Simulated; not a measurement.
Theory: DFT PBE, scalar-relativistic, plane waves, PAW. Settings: cutoff 420 eV, Γ-centred meshes spaced at most about 0.3 Å⁻¹, and about 0.25 Å⁻¹ or finer for metals (2π included), Gaussian smearing. No spin polarisation.

These are static total energies at zero pressure.

Compare these two cells of Si7P, each relaxed at this level.

A.

```
Si P
1.0
     3.80149    2.19479    6.47384
    -3.80149    2.19479    6.47384
     0.00000   -4.38958    6.47384
Si P
14 2
Direct
  0.43850 0.43850 0.43850
  0.56150 0.56150 0.56150
  0.43898 0.93721 0.43898
  0.56102 0.06279 0.56102
  0.43898 0.43898 0.93721
  0.56102 0.56102 0.06279
  0.05895 0.05895 0.56257
  0.56257 0.05895 0.05895
  0.05895 0.56257 0.05895
  0.94105 0.94105 0.43743
  0.43743 0.94105 0.94105
  0.94105 0.43743 0.94105
  0.06279 0.56102 0.56102
  0.93721 0.43898 0.43898
  0.92938 0.92938 0.92938
  0.07062 0.07062 0.07062
```

B.

```
Si P
1.0
     5.42949    0.00000    0.00000
     0.00000    5.42949    0.00000
     0.00000    0.00000    5.42949
Si P
7 1
Cartesian
  0.0000 2.7147 2.7147
  4.0652 4.0652 1.3642
  2.7147 0.0000 2.7147
  4.0652 1.3642 4.0652
  2.7147 2.7147 0.0000
  1.3642 4.0652 4.0652
  1.3642 1.3642 1.3642
  0.0000 0.0000 0.0000
```

Problem. Which form is favoured at zero pressure, and by what margin per atom?

Solution. A is lower, by 7 meV/atom. A has Si and P ordered on diamond sites, space group R-3m (No. 166), 20.3 Å³/atom and no gap on its mesh; B has Si and P ordered on diamond sites, space group P-43m (No. 215), 20.0 Å³/atom and no gap. Counting Si atoms around P (those within 1.25 times the shortest such distance or 1.15 times the sum of covalent radii), A has P 3 and B has P 4. A and B both hold Si–Si bonds in all directions. Even the lower one lies +0.03 eV/atom against the reference forms of the elements (uncorrected), so neither is stable at this level. In A, Si on a site of symmetry 3m is surrounded by 4 Si at 2.34–2.39 Å; Si on a site of symmetry m is surrounded by 4 Si at 2.34–2.39 Å; around P lie 3 Si at 2.29 Å and 1 P at 2.74 Å; 1 more site not described. In B, Si on a site of symmetry -42m is surrounded by 4 Si at 2.35 Å; Si on a site of symmetry 3m has 3 Si at 2.35 Å and 1 P at 2.36 Å; around P lie 4 Si at 2.36 Å. Both come from invented guesses. The lowest form computed isn't among them: it has space group P-3m1 (No. 164), 21.3 Å³/atom and lies 34 meV/atom below the best shown.

For metals, differences of a few meV/atom aren't resolved. Cells relaxed within their symmetry can be saddle points. Some candidate types were left out of the draw beforehand, so a known form may be missing.
